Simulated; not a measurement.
Level of theory: DFT PBE, scalar-relativistic, plane waves, PAW. Several structures of Ge₄Bi₂O were relaxed, and the powder pattern of one of them was computed from 10° to 70° in 2θ (λ = 1.5406 Å; lines under 1 % are left out).

Cu Kα1 powder pattern (kinematic, no thermal factors).
| 2θ (°) | relative intensity |
| --- | --- |
| 13.94 | 4 |
| 20.98 | 45 |
| 24.10 | 14 |
| 25.11 | 71 |
| 27.95 | 100 |
| 28.10 | 6 |
| 32.16 | 29 |
| 35.33 | 2 |
| 37.35 | 29 |
| 42.40 | 57 |
| 43.02 | 4 |
| 43.22 | 37 |
| 44.85 | 1 |
| 47.76 | 32 |
| 49.36 | 2 |
| 49.63 | 20 |
| 49.91 | 11 |
| 50.27 | 2 |
| 51.55 | 19 |
| 51.64 | 8 |
| 54.20 | 7 |
| 56.33 | 4 |
| 56.50 | 13 |
| 57.76 | 8 |
| 58.09 | 3 |
| 62.15 | 13 |
| 63.80 | 2 |
| 67.06 | 2 |
| 67.28 | 8 |
| 67.52 | 9 |
| 67.82 | 4 |
| 68.88 | 16 |

Problem. Which structure gives it?
A.

```cif
data_structure
_symmetry_space_group_name_H-M 'C2/m'
_symmetry_Int_Tables_number 12
_cell_length_a 5.1206
_cell_length_b 7.3936
_cell_length_c 8.3500
_cell_angle_alpha 90.000
_cell_angle_beta 101.014
_cell_angle_gamma 90.000
_cell_volume 310.31
loop_
_atom_site_label
_atom_site_type_symbol
_atom_site_symmetry_multiplicity
_atom_site_Wyckoff_symbol
_atom_site_fract_x
_atom_site_fract_y
_atom_site_fract_z
_atom_site_occupancy
Ge1 Ge 8 j 0.44956 0.30789 0.75847 1
Bi1 Bi 2 b 0.50000 0.00000 0.00000 1
Bi2 Bi 2 d 0.50000 0.00000 0.50000 1
O1 O 2 a 0.00000 0.00000 0.00000 1
```

B.

```cif
data_structure
_symmetry_space_group_name_H-M 'P3m1'
_symmetry_Int_Tables_number 156
_cell_length_a 4.2603
_cell_length_b 4.2603
_cell_length_c 12.6937
_cell_angle_alpha 90.000
_cell_angle_beta 90.000
_cell_angle_gamma 120.000
_cell_volume 199.53
loop_
_atom_site_label
_atom_site_type_symbol
_atom_site_symmetry_multiplicity
_atom_site_Wyckoff_symbol
_atom_site_fract_x
_atom_site_fract_y
_atom_site_fract_z
_atom_site_occupancy
Ge1 Ge 1 a 0.00000 0.00000 0.38110 1
Ge2 Ge 1 a 0.00000 0.00000 0.66282 1
Ge3 Ge 1 c 0.66667 0.33333 0.12898 1
Ge4 Ge 1 c 0.66667 0.33333 0.32521 1
Bi1 Bi 1 c 0.66667 0.33333 0.76328 1
Bi2 Bi 1 b 0.33333 0.66667 0.02593 1
O1 O 1 a 0.00000 0.00000 0.52267 1
```

C.

```cif
data_structure
_symmetry_space_group_name_H-M 'I-42m'
_symmetry_Int_Tables_number 121
_cell_length_a 6.1091
_cell_length_b 6.1091
_cell_length_c 9.4264
_cell_angle_alpha 90.000
_cell_angle_beta 90.000
_cell_angle_gamma 90.000
_cell_volume 351.81
loop_
_atom_site_label
_atom_site_type_symbol
_atom_site_symmetry_multiplicity
_atom_site_Wyckoff_symbol
_atom_site_fract_x
_atom_site_fract_y
_atom_site_fract_z
_atom_site_occupancy
Ge1 Ge 8 i 0.24130 0.75870 0.45608 1
Bi1 Bi 4 d 0.00000 0.50000 0.25000 1
O1 O 2 b 0.50000 0.50000 0.00000 1
```

Solution. B. Its strongest line, at 2θ = 27.95°, has d = λ/(2 sin θ) = 3.190 Å and is the (1 0 2) reflection of the conventional P3m1 cell with a = 4.260 Å, c = 12.694 Å. The others have their strongest lines at 32.6° (A); 35.0° (C).

The cells needn't be stable.
